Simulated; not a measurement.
Input and steps of a relaxation of cell and atoms on wurtzite CdO (a plane-wave code, HSE06). The starting cell comes from a relaxation with r2SCAN.

```yaml
crystal:
  lattice:
    - [3.6500693579, 0.0, 0.0]
    - [-1.825034679, 3.1610527895, 0.0]
    - [0.0, 0.0, 5.6349871057]
  atoms:
    - { symbol: Cd, position: [0.3333333333, 0.6666666667, -0.0094810667] }
    - { symbol: Cd, position: [0.6666666667, 0.3333333333, 0.4905189333] }
    - { symbol: O, position: [0.3333333333, 0.6666666667, 0.3844810667] }
    - { symbol: O, position: [0.6666666667, 0.3333333333, 0.8844810667] }
kpoints:
  mp_grid: { grid: [6, 6, 4] }
hamiltonian:
  xc: hse06
scf:
  occupations: { method: fermi_dirac, width: 0.02 }
relax:
  f_tol: 0.005
  cell: {}
```

The trajectory has 8 recorded frames, each with positions in Å and forces in eV/Å. The last, and any step after a large change of cell, is solved on a basis re-selected at its cell; pressure is positive in compression.

Step 1: energy 0.0 meV/atom from step 1, largest force component 0.015 eV/Å, pressure +0.16 GPa
```xyz
4
Lattice="3.6501 0.0000 0.0000 -1.8250 3.1611 0.0000 0.0000 0.0000 5.6350" Properties=species:S:1:pos:R:3:forces:R:3 pbc="T T T"
Cd    0.0000    2.1074   -0.0534    0.0000    0.0000    0.0152
Cd    1.8250    1.0537    2.7641    0.0000    0.0000    0.0152
O     0.0000    2.1074    2.1665    0.0000    0.0000   -0.0152
O     1.8250    1.0537    4.9840    0.0000    0.0000   -0.0152
```

Step 2: energy -0.1 meV/atom from step 1, largest force component 0.024 eV/Å, pressure -0.02 GPa
```xyz
4
Lattice="3.6469 0.0000 0.0000 -1.8235 3.1583 0.0000 0.0000 0.0000 5.6570" Properties=species:S:1:pos:R:3:forces:R:3 pbc="T T T"
Cd    0.0000    2.1056   -0.0502    0.0000    0.0000    0.0240
Cd    1.8235    1.0528    2.7783    0.0000    0.0000    0.0240
O     0.0000    2.1056    2.1715    0.0000    0.0000   -0.0240
O     1.8235    1.0528    5.0000    0.0000    0.0000   -0.0240
```

**Question.** How does the relaxation go on, and where does it end?

**Answer.**
Step 3: energy -0.1 meV/atom from step 1, largest force component 0.024 eV/Å, pressure -0.07 GPa
```xyz
4
Lattice="3.6379 0.0000 0.0000 -1.8190 3.1505 0.0000 0.0000 0.0000 5.6931" Properties=species:S:1:pos:R:3:forces:R:3 pbc="T T T"
Cd    0.0000    2.1004   -0.0425    0.0000    0.0000    0.0237
Cd    1.8190    1.0502    2.8040    0.0000    0.0000    0.0237
O     0.0000    2.1004    2.1774    0.0000    0.0000   -0.0237
O     1.8190    1.0502    5.0239    0.0000    0.0000   -0.0237
```

Step 4: energy -0.2 meV/atom from step 1, largest force component 0.006 eV/Å, pressure +0.01 GPa
```xyz
4
Lattice="3.6357 0.0000 0.0000 -1.8179 3.1486 0.0000 0.0000 0.0000 5.6968" Properties=species:S:1:pos:R:3:forces:R:3 pbc="T T T"
Cd    0.0000    2.0991   -0.0383    0.0000    0.0000   -0.0061
Cd    1.8179    1.0495    2.8100    0.0000    0.0000   -0.0061
O     0.0000    2.0991    2.1746    0.0000    0.0000    0.0061
O     1.8179    1.0495    5.0230    0.0000    0.0000    0.0061
```

Step 5: energy -0.2 meV/atom from step 1, largest force component 0.000 eV/Å, pressure 0.00 GPa
```xyz
4
Lattice="3.6357 0.0000 0.0000 -1.8178 3.1486 0.0000 0.0000 0.0000 5.6975" Properties=species:S:1:pos:R:3:forces:R:3 pbc="T T T"
Cd    0.0000    2.0991   -0.0388    0.0000    0.0000    0.0000
Cd    1.8178    1.0495    2.8099    0.0000    0.0000    0.0000
O     0.0000    2.0991    2.1754    0.0000    0.0000    0.0000
O     1.8178    1.0495    5.0242    0.0000    0.0000    0.0000
```

Step 6: energy -0.4 meV/atom from step 1, largest force component 0.000 eV/Å, pressure +0.01 GPa
```xyz
4
Lattice="3.6357 0.0000 0.0000 -1.8178 3.1486 0.0000 0.0000 0.0000 5.6975" Properties=species:S:1:pos:R:3:forces:R:3 pbc="T T T"
Cd    0.0000    2.0991   -0.0388    0.0000    0.0000   -0.0002
Cd    1.8178    1.0495    2.8099    0.0000    0.0000   -0.0002
O     0.0000    2.0991    2.1754    0.0000    0.0000    0.0002
O     1.8178    1.0495    5.0242    0.0000    0.0000    0.0002
```

Step 7: energy -0.4 meV/atom from step 1, largest force component 0.000 eV/Å, pressure 0.00 GPa
```xyz
4
Lattice="3.6345 0.0000 0.0000 -1.8172 3.1476 0.0000 0.0000 0.0000 5.7025" Properties=species:S:1:pos:R:3:forces:R:3 pbc="T T T"
Cd    0.0000    2.0984   -0.0378    0.0000    0.0000    0.0001
Cd    1.8172    1.0492    2.8134    0.0000    0.0000    0.0001
O     0.0000    2.0984    2.1763    0.0000    0.0000   -0.0001
O     1.8172    1.0492    5.0276    0.0000    0.0000   -0.0001
```

Step 8: energy -0.4 meV/atom from step 1, largest force component 0.000 eV/Å, pressure 0.00 GPa
```xyz
4
Lattice="3.6345 0.0000 0.0000 -1.8172 3.1476 0.0000 0.0000 0.0000 5.7025" Properties=species:S:1:pos:R:3:forces:R:3 pbc="T T T"
Cd    0.0000    2.0984   -0.0378    0.0000    0.0000    0.0001
Cd    1.8172    1.0492    2.8134    0.0000    0.0000    0.0001
O     0.0000    2.0984    2.1763    0.0000    0.0000   -0.0001
O     1.8172    1.0492    5.0276    0.0000    0.0000   -0.0001
```

In 6 steps the volume changed by +0.3 %; between the first SCF and the last, each on a basis chosen for its cell, the energy fell by 0.4 meV an atom. Final cell: it is hexagonal, P6_3mc (No. 186); conventional cell a = 3.634 Å, c = 5.703 Å, 16.31 Å³ an atom. Cd has 4 O at 2.19–2.21 Å; O has 4 Cd at 2.19–2.21 Å.

Command: `dft run input.yaml --threads 4 --pin off --max-ram 7372MiB --backend cpu --events-out ev --progress --plain --runs-dir out`. Wall time 2.2 min on 4 threads of Intel(R) Xeon(R) Platinum 8488C (Sapphire Rapids) (shared host); peak host memory 1.8 GiB.

The calculation is spin-unpolarised, and the structure need not be a phase that has been made.
